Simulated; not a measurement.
# Band table of CsBr

```
Cs Br
1.0
     0.00000    3.69216    3.69216
     3.69216    0.00000    3.69216
     3.69216    3.69216    0.00000
Cs Br
1 1
Direct
  0.00000 0.00000 0.00000
  0.50000 0.50000 0.50000
```

Atom numbers follow the list: Cs1, Br2.

The cell was built from the rocksalt type and relaxed in the same program, and has space group Fm-3m; it needn't be a known or the stable phase.

Spin–orbit coupling is left out, though it moves levels of the heavy atoms by tenths of an eV or more.

Theory: DFT, PBE, all-electron LAPW, scalar-relativistic.

Settings: a Γ-centred 10×10×10 k mesh, Fermi–Dirac smearing of 0.03 eV, basis error target 1 meV/atom, no spin polarisation.

Path points, in fractions of the reciprocal vectors: Γ (0.000, 0.000, 0.000), X (0.500, 0.000, 0.500), U (0.625, 0.250, 0.625), K (0.375, 0.375, 0.750), L (0.500, 0.500, 0.500), W (0.500, 0.250, 0.750). Levels in eV from the valence-band top; bands 17 to 27, counted from the lowest band of the run. The gap is 4.28 eV, direct at Γ.

```
# k(1/Å) point b17 b18 b19 b20 b21 b22 b23 b24 b25 b26 b27
0.000 Γ -19.42 -12.01 -6.19 -6.19 -6.19 0.00 0.00 0.00 4.28 6.46 6.46
0.106 - -19.42 -12.01 -6.19 -6.19 -6.18 -0.07 0.00 0.00 4.38 6.37 6.54
0.213 - -19.42 -12.01 -6.20 -6.20 -6.18 -0.22 -0.01 -0.01 4.66 6.16 6.78
0.319 - -19.42 -12.02 -6.22 -6.22 -6.19 -0.36 -0.02 -0.02 5.01 5.89 7.17
0.425 - -19.41 -12.02 -6.24 -6.24 -6.23 -0.42 -0.03 -0.03 5.39 5.63 7.58
0.532 - -19.41 -12.02 -6.29 -6.26 -6.26 -0.38 -0.04 -0.04 5.41 5.77 7.75
0.638 - -19.41 -12.01 -6.37 -6.28 -6.28 -0.28 -0.04 -0.04 5.25 6.15 7.91
0.745 - -19.40 -12.00 -6.42 -6.29 -6.29 -0.17 -0.04 -0.04 5.15 6.45 8.03
0.851 X -19.40 -12.00 -6.45 -6.29 -6.29 -0.13 -0.03 -0.03 5.12 6.58 8.08
0.888 - -19.40 -12.00 -6.44 -6.29 -6.29 -0.13 -0.04 -0.04 5.13 6.59 8.09
0.926 - -19.40 -12.00 -6.44 -6.29 -6.29 -0.13 -0.05 -0.04 5.16 6.64 8.12
0.964 - -19.40 -12.00 -6.44 -6.29 -6.29 -0.13 -0.08 -0.06 5.21 6.70 8.14
1.001 - -19.40 -12.01 -6.43 -6.29 -6.28 -0.13 -0.11 -0.07 5.29 6.80 7.98
1.039 - -19.40 -12.01 -6.43 -6.28 -6.28 -0.15 -0.13 -0.10 5.38 6.92 7.81
1.077 - -19.40 -12.01 -6.42 -6.28 -6.27 -0.19 -0.13 -0.12 5.49 7.05 7.65
1.114 - -19.40 -12.01 -6.41 -6.28 -6.26 -0.24 -0.14 -0.12 5.61 7.19 7.49
1.152 U -19.40 -12.01 -6.40 -6.27 -6.25 -0.29 -0.17 -0.12 5.75 7.32 7.33
1.217 - -19.40 -12.02 -6.39 -6.29 -6.24 -0.32 -0.17 -0.12 5.85 7.17 7.39
1.282 - -19.40 -12.02 -6.38 -6.31 -6.22 -0.36 -0.17 -0.13 5.99 6.93 7.42
1.347 - -19.40 -12.02 -6.37 -6.33 -6.21 -0.39 -0.16 -0.13 6.19 6.67 7.43
1.412 - -19.40 -12.02 -6.35 -6.34 -6.20 -0.40 -0.15 -0.13 6.41 6.41 7.44
1.477 - -19.40 -12.02 -6.37 -6.33 -6.21 -0.39 -0.16 -0.13 6.19 6.67 7.43
1.543 - -19.40 -12.02 -6.38 -6.31 -6.22 -0.36 -0.17 -0.13 5.99 6.93 7.42
1.608 - -19.40 -12.02 -6.39 -6.29 -6.24 -0.32 -0.17 -0.12 5.85 7.17 7.39
1.673 K -19.40 -12.01 -6.40 -6.27 -6.25 -0.29 -0.17 -0.12 5.75 7.32 7.33
1.786 - -19.40 -12.02 -6.37 -6.26 -6.23 -0.42 -0.24 -0.11 6.19 6.92 7.47
1.898 - -19.41 -12.03 -6.33 -6.24 -6.21 -0.51 -0.29 -0.10 6.40 6.60 7.49
2.011 - -19.41 -12.03 -6.29 -6.23 -6.19 -0.52 -0.29 -0.08 6.15 6.38 7.43
2.124 - -19.41 -12.03 -6.26 -6.21 -6.18 -0.47 -0.25 -0.06 5.70 6.26 7.09
2.237 - -19.42 -12.02 -6.23 -6.20 -6.18 -0.34 -0.18 -0.04 5.19 6.25 6.82
2.350 - -19.42 -12.02 -6.21 -6.19 -6.18 -0.19 -0.10 -0.02 4.73 6.32 6.62
2.462 - -19.42 -12.01 -6.19 -6.19 -6.19 -0.05 -0.03 0.00 4.40 6.41 6.50
2.575 Γ -19.42 -12.01 -6.19 -6.19 -6.19 0.00 0.00 0.00 4.28 6.46 6.46
2.667 - -19.42 -12.01 -6.19 -6.19 -6.19 -0.03 -0.01 -0.01 4.36 6.44 6.50
2.759 - -19.42 -12.01 -6.20 -6.19 -6.19 -0.12 -0.05 -0.05 4.60 6.40 6.61
2.852 - -19.42 -12.02 -6.21 -6.19 -6.19 -0.24 -0.10 -0.10 4.96 6.37 6.80
2.944 - -19.41 -12.03 -6.22 -6.19 -6.19 -0.37 -0.16 -0.16 5.40 6.38 7.05
3.036 - -19.41 -12.03 -6.23 -6.19 -6.19 -0.48 -0.22 -0.22 5.88 6.44 7.36
3.128 - -19.41 -12.04 -6.24 -6.19 -6.19 -0.58 -0.27 -0.27 6.33 6.54 7.68
3.220 - -19.41 -12.04 -6.24 -6.20 -6.20 -0.64 -0.30 -0.30 6.59 6.71 7.96
3.312 L -19.41 -12.04 -6.25 -6.20 -6.20 -0.66 -0.31 -0.31 6.64 6.82 8.08
3.387 - -19.41 -12.04 -6.25 -6.20 -6.20 -0.64 -0.31 -0.31 6.64 6.79 8.06
3.463 - -19.41 -12.04 -6.26 -6.22 -6.20 -0.60 -0.30 -0.28 6.62 6.73 8.00
3.538 - -19.41 -12.03 -6.28 -6.25 -6.20 -0.54 -0.27 -0.25 6.58 6.65 7.89
3.613 - -19.40 -12.03 -6.30 -6.28 -6.20 -0.48 -0.24 -0.21 6.53 6.55 7.74
3.688 - -19.40 -12.02 -6.33 -6.32 -6.20 -0.43 -0.20 -0.17 6.47 6.47 7.57
3.763 - -19.40 -12.02 -6.35 -6.34 -6.20 -0.40 -0.15 -0.13 6.41 6.41 7.44
3.839 - -19.40 -12.02 -6.36 -6.36 -6.20 -0.38 -0.12 -0.11 6.37 6.38 7.34
3.914 W -19.40 -12.01 -6.37 -6.37 -6.20 -0.37 -0.10 -0.10 6.36 6.36 7.31
3.967 - -19.40 -12.01 -6.38 -6.35 -6.20 -0.36 -0.11 -0.09 6.09 6.65 7.28
4.020 - -19.40 -12.01 -6.40 -6.34 -6.21 -0.33 -0.12 -0.08 5.85 6.95 7.20
4.073 - -19.40 -12.01 -6.41 -6.33 -6.23 -0.27 -0.12 -0.07 5.63 7.08 7.27
4.127 - -19.40 -12.01 -6.42 -6.31 -6.25 -0.21 -0.13 -0.06 5.45 6.94 7.58
4.180 - -19.40 -12.01 -6.43 -6.30 -6.26 -0.14 -0.13 -0.05 5.31 6.81 7.88
4.233 - -19.40 -12.00 -6.44 -6.30 -6.28 -0.13 -0.09 -0.04 5.20 6.69 8.15
4.286 - -19.40 -12.00 -6.44 -6.29 -6.29 -0.13 -0.05 -0.04 5.14 6.61 8.10
4.339 X -19.40 -12.00 -6.45 -6.29 -6.29 -0.13 -0.03 -0.03 5.12 6.58 8.08
```

The run behind this (2 atoms in its input) took 15 s (wall time) on one thread (processor not recorded). The program was a development build.
